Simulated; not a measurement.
Level of theory: DFT PBE, scalar-relativistic, plane waves, PAW. Settings: cutoff 420 eV, Γ-centred meshes spaced at most about 0.3 Å⁻¹ (2π included), Gaussian smearing. No spin polarisation.

These are static total energies at zero pressure.

Problem. Order these relaxed structures of BeCd₂S₃ by energy, lowest first, with the energy over the lowest of them.
A.

```xyz
6
Lattice="-1.9343 5.8811 2.8358 1.9343 -5.8811 2.8358 1.9343 5.8811 -2.8358" Properties=species:S:1:pos:R:3 pbc="T T T"
Be    0.0000    0.0000    5.6154
Cd    1.9343    1.8754    2.7960
Cd    1.9343   -1.8754    2.7960
S     1.9343    0.0000    1.0665
S     1.9343    4.1391    1.6048
S     0.0000    1.7420    4.4407
```

B.

```xyz
12
Lattice="3.3810 -5.9657 0.0000 3.3810 5.9657 0.0000 -2.0516 0.0000 6.3574" Properties=species:S:1:pos:R:3 pbc="T T T"
Be    2.3431    5.0633    3.1387
Be    1.3173   -5.0633    6.3174
Cd    2.3262    1.0238    3.1682
Cd    2.3784   -3.1046    3.1751
Cd    1.3004   -1.0238    6.3469
Cd    1.3526    3.1046    6.3538
S     3.7014   -1.0177    2.5222
S    -0.0211    0.7269    2.1535
S     3.3276    3.2879    2.5305
S     2.6756    1.0177    5.7010
S    -1.0468   -0.7269    5.3322
S     2.3019   -3.2879    5.7092
```

C.

```xyz
6
Lattice="-1.9298 1.9298 8.7110 1.9298 -1.9298 8.7110 1.9298 1.9298 -8.7110" Properties=species:S:1:pos:R:3 pbc="T T T"
Be    0.0000    0.0000    0.0000
Cd    0.0000    0.0000   11.4318
Cd    0.0000    0.0000    5.9903
S     1.9298    0.0000    7.6413
S     1.9298    0.0000    1.0697
S     0.0000    1.9298    4.3555
```

D.

```xyz
6
Lattice="3.9239 0.0000 0.0000 -1.9619 3.3982 0.0000 0.0000 0.0000 9.8770" Properties=species:S:1:pos:R:3 pbc="T T T"
Be    0.0000    0.0000    0.0568
Cd    1.9619    1.1327    6.8052
Cd    0.0000    2.2654    3.1929
S     0.0000    2.2654    5.7033
S     0.0000    0.0000    2.1167
S     1.9619    1.1327    9.3363
```

E.

```xyz
12
Lattice="5.9063 -3.4162 0.0000 5.9063 3.4162 0.0000 0.0000 0.0000 6.3526" Properties=species:S:1:pos:R:3 pbc="T T T"
Be    5.9063    2.3721    3.1860
Be    5.9063   -2.3721    0.0097
Cd    7.7845   -1.1862    3.2048
Cd    4.0281    1.1862    0.0285
Cd    4.0281   -1.1862    3.2048
Cd    7.7845    1.1862    0.0285
S     7.6299    1.2952    2.5820
S     4.1828    1.2952    2.5820
S     5.9063   -2.5834    2.1733
S     7.6299   -1.2952    5.7583
S     4.1828   -1.2952    5.7583
S     5.9063    2.5834    5.3496
```

Solution. E (0 meV/atom), B (16 meV/atom), A (29 meV/atom), C (64 meV/atom), D (110 meV/atom). Forms: E Cmc2_1; B Cc; A Imm2; C I-4m2; D P3m1. Counting S atoms around Be and Cd (those within 1.25 times the shortest such distance or 1.15 times the sum of covalent radii; a plus sign parts nearer from farther groups): E has Be 4, Cd 4; B has Be 4, Cd 4; A has Be 4, Cd 4; C has Be 4, Cd 4; D has Be 1+3, Cd 4. All come from invented guesses.

Cells relaxed within their symmetry can be saddle points. Some candidate types were left out of the draw beforehand, so a known form may be missing.
